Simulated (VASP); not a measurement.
K$_{2}$S in VASP 6.6.1, single-point calculation

INCAR

```
ISIF = 2
GGA = PE
NELM = 80
LREAL = .FALSE.
ENCUT = 520
EDIFF = 1E-7
PREC = Accurate
LWAVE = .FALSE.
SIGMA = 0.005
NBANDS = 19
IBRION = -1
ALGO = Fast
NSW = 0
ISMEAR = 1
LCHARG = .FALSE.
LASPH = .TRUE.
```

KPOINTS

```
KPOINTS created by Atomic Simulation Environment
0
Gamma
2 2 2
0 0 0
```

POSCAR

```
S  K
 1.0000000000000000
     0.0000000000000000    3.6657292831000001    3.7304555175999998
     3.6657292831000001    0.0000000000000000    3.7304555175999998
     3.6657292831000001    3.6657292831000001    0.0000000000000000
 S   K
   1   2
Cartesian
  0.0000000000000000  0.0000000000000000  0.0000000000000000
  1.8328646415500001  1.8328646415500001  1.8652277587999997
  5.4985939246500015  5.4985939246500015  5.5956832764000000
```

The recommended PBE PAW datasets give the neutral cell 24 valence electrons.

Command

```
mpirun -np 1 vasp_std
```

OSZICAR

```
N       E                     dE             d eps       ncg     rms          rms(c)
DAV:   1     0.155304807952E+03    0.15530E+03   -0.11141E+04   152   0.110E+03
DAV:   2    -0.593745257802E-01   -0.15536E+03   -0.15257E+03   180   0.312E+02
DAV:   3    -0.105808227237E+02   -0.10521E+02   -0.10491E+02   272   0.594E+01
DAV:   4    -0.108099389605E+02   -0.22912E+00   -0.22904E+00   216   0.862E+00
DAV:   5    -0.108226820479E+02   -0.12743E-01   -0.12742E-01   261   0.126E+00    0.541E+00
RMM:   6    -0.940479000906E+01    0.14179E+01   -0.21685E+00   174   0.404E+00    0.474E+00
RMM:   7    -0.930569443346E+01    0.99096E-01   -0.10365E+00   179   0.273E+00    0.363E+00
RMM:   8    -0.935538299041E+01   -0.49689E-01   -0.28673E-01   173   0.223E+00    0.141E+00
RMM:   9    -0.932262409764E+01    0.32759E-01   -0.52969E-02   211   0.851E-01    0.101E+00
RMM:  10    -0.932162584424E+01    0.99825E-03   -0.31681E-02   211   0.483E-01    0.267E-01
...
RMM:  21    -0.932659515573E+01    0.13718E-04   -0.13840E-04   224   0.434E-02    0.199E-02
RMM:  22    -0.932659647657E+01   -0.13208E-05   -0.16187E-05   209   0.159E-02    0.127E-02
RMM:  23    -0.932659810839E+01   -0.16318E-05   -0.72653E-06   202   0.944E-03    0.829E-03
RMM:  24    -0.932659865464E+01   -0.54625E-06   -0.35052E-06   184   0.682E-03    0.500E-03
RMM:  25    -0.932659855143E+01    0.10320E-06   -0.87100E-07   177   0.366E-03    0.532E-03
RMM:  26    -0.932659837948E+01    0.17195E-06   -0.68825E-07   177   0.280E-03    0.307E-03
RMM:  27    -0.932659859396E+01   -0.21448E-06   -0.37539E-07   144   0.187E-03    0.243E-03
RMM:  28    -0.932659873948E+01   -0.14552E-06   -0.13359E-07   141   0.139E-03    0.108E-03
RMM:  29    -0.932659878281E+01   -0.43334E-07   -0.66423E-08   104   0.873E-04
   1 F= -.93265988E+01 E0= -.93265988E+01  d E =0.104932-130
```

Standard output (part)

```
POSCAR found type information on POSCAR S K
 POSCAR found :  2 types and       3 ions
 LDA part: xc-table for (Slater+PW92), standard interpolation
 POSCAR, INCAR and KPOINTS ok, starting setup
 WAVECAR not read
 entering main loop
```

From OUTCAR

```
k-points           NKPTS =      4   k-points in BZ     NKDIM =      4   number of bands    NBANDS=     19

   NELECT =      24.0000    total number of electrons

   dimension x,y,z NGX =    40 NGY =   40 NGZ =   40
   dimension x,y,z NGXF=    80 NGYF=   80 NGZF=   80

  energy-cutoff  :      520.00
  volume of cell :      100.26
      direct lattice vectors                 reciprocal lattice vectors
     0.000000000  3.665729283  3.730455518    -0.136398507  0.136398507  0.134031889
     3.665729283  0.000000000  3.730455518     0.136398507 -0.136398507  0.134031889
     3.665729283  3.665729283  0.000000000     0.136398507  0.136398507 -0.134031889

 k-points in reciprocal lattice and weights: KPOINTS created by Atomic Simulation Env
   0.00000000  0.00000000  0.00000000       0.125
   0.50000000  0.00000000  0.00000000       0.500
   0.50000000  0.50000000  0.00000000       0.125
   0.50000000  0.00000000  0.50000000       0.250

 E-fermi :  -0.1333

 k-point     1 :       0.0000    0.0000    0.0000
  band No.  band energies     occupation
      1     -29.5085      2.00000
      2     -29.4219      2.00000
      3     -13.1200      2.00000
      4     -13.1200      2.00000
      5     -13.0783      2.00000
      6     -12.8686      2.00000
      7     -12.8565      2.00000
      8     -12.8565      2.00000
      9      -9.8397      2.00000
     10      -0.4557      2.00000
     11      -0.4374      2.00000
     12      -0.4374      2.00000
     13       2.1480      0.00000
     14       5.1422      0.00000
     15       5.2081      0.00000
     16       7.1051      0.00000
     17       7.3006      0.00000
     18       7.3006      0.00000
     19       8.1722      0.00000

 k-point     2 :       0.5000    0.0000    0.0000
  band No.  band energies     occupation
      1     -29.4642      2.00000
      2     -29.4641      2.00000
      3     -13.0963      2.00000
      4     -13.0150      2.00000
      5     -13.0015      2.00000
      6     -12.9918      2.00000
      7     -12.9895      2.00000
      8     -12.9813      2.00000
      9      -9.6330      2.00000
     10      -0.8677      2.00000
     11      -0.3205      2.00000
     12      -0.2941      2.00000
     13       4.4956      0.00000
     14       4.7944      0.00000
     15       5.5100      0.00000
     16       5.5922      0.00000
     17       7.3063      0.00000
     18       7.3706      0.00000
     19       7.4926      0.00000

 k-point     3 :       0.5000    0.5000    0.0000
  band No.  band energies     occupation
      1     -29.4817      2.00000
      2     -29.4457      2.00000
      3     -13.2956      2.00000
      4     -13.1786      2.00000
      5     -13.1786      2.00000
      6     -12.8223      2.00000
      7     -12.8223      2.00000
      8     -12.7925      2.00000
      9      -9.5821      2.00000
     10      -1.0180      2.00000
     11      -0.2199      2.00000
     12      -0.2199      2.00000
     13       3.2296      0.00000
     14       5.0659      0.00000
     15       6.3000      0.00000
     16       6.3024      0.00000
     17       7.4281      0.00000
     18       7.4348      0.00000
     19       7.4752      0.00000

 ...

  Total        0.5990423      0.5990423      0.3251329      0.0000000      0.0000000      0.0000000
  in kB        9.5731626      9.5731626      5.1958764      0.0000000      0.0000000      0.0000000
  external PRESSURE =       8.1140672 kB  Pullay stress =       0.0000000 kB

 POSITION                                       TOTAL-FORCE (eV/Angst)
 -----------------------------------------------------------------------------------
      0.00000      0.00000      0.00000        -0.000000     -0.000000     -0.000000
      1.83286      1.83286      1.86523         0.000000      0.000000      0.000000
      5.49859      5.49859      5.59568        -0.000000     -0.000000     -0.000000
 -----------------------------------------------------------------------------------
    total drift:                               -0.000000     -0.000000      0.000000

  FREE ENERGIE OF THE ION-ELECTRON SYSTEM (eV)
  ---------------------------------------------------
  free  energy   TOTEN  =        -9.3265987828 eV

  energy  without entropy=       -9.3265987828  energy(sigma->0) =       -9.32659878
```

It converged. Results: gap between bands v and c on the k mesh 2.37 eV; least direct gap on the k mesh 2.59 eV; pressure 0.8 GPa. Band v is the last that the valence electrons fill when counted band by band, and c is the next.

These settings aren't sound, so the numbers aren't properties of the crystal.

On sound settings PBE gives a gap of 2.40 eV on its mesh and a pressure of 0.7 GPa for the intended cell.

The run took about 28 s on one core of a shared host (Intel Xeon Platinum 8488C) and held 0.23 GiB at most.
